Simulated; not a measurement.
System: CaO (rock salt type), 2 atoms in the cell.

```
Ca O
1.0
     0.00000    2.41500    2.41500
     2.41500    0.00000    2.41500
     2.41500    2.41500    0.00000
Ca O
1 1
Direct
  0.00000 0.00000 0.00000
  0.50000 0.50000 0.50000
```

Theory: r²SCAN, all-electron LAPW, point nucleus (development build).

k-mesh 6×6×6 Γ-centred; Fermi–Dirac smearing of 0.02 eV; no spin polarisation.

Problem. How large is the gap on this mesh, is it direct, and where do the band edges lie (fractions of the reciprocal vectors of this cell)?

Solution. 4.20 eV, indirect from (0.000, 0.000, 0.000) to (0.000, -0.500, -0.500); the smallest direct gap is 4.58 eV.

Problem. List the levels near the gap at (0.000, 0.000, 0.000), (0.000, 0.000, -0.500), (0.000, 0.333, 0.333), (0.000, 0.333, -0.500), (0.000, -0.500, -0.500), (0.167, 0.333, -0.500), in eV from the top of the valence band (v1 is the highest filled band, c1 the lowest empty one).

Solution. 
| k | v4 | v3 | v2 | v1 | c1 | c2 | c3 |
| --- | --- | --- | --- | --- | --- | --- | --- |
| (0.000, 0.000, 0.000) | -16.44 | 0.00 | 0.00 | 0.00 | 5.31 | 6.81 | 6.81 |
| (0.000, 0.000, -0.500) | -15.24 | -2.57 | -1.16 | -1.16 | 7.62 | 8.95 | 8.95 |
| (0.000, 0.333, 0.333) | -15.97 | -1.67 | -0.36 | -0.36 | 4.70 | 7.99 | 9.24 |
| (0.000, 0.333, -0.500) | -15.94 | -1.46 | -0.83 | -0.58 | 5.04 | 8.75 | 9.37 |
| (0.000, -0.500, -0.500) | -16.22 | -1.31 | -0.38 | -0.38 | 4.20 | 8.66 | 9.56 |
| (0.167, 0.333, -0.500) | -15.69 | -1.80 | -0.94 | -0.73 | 5.96 | 8.15 | 9.08 |

A gap read on the mesh is an upper bound of this method's gap, since the mesh can miss a band edge. Semilocal functionals give gaps that mostly lie well below measured ones.
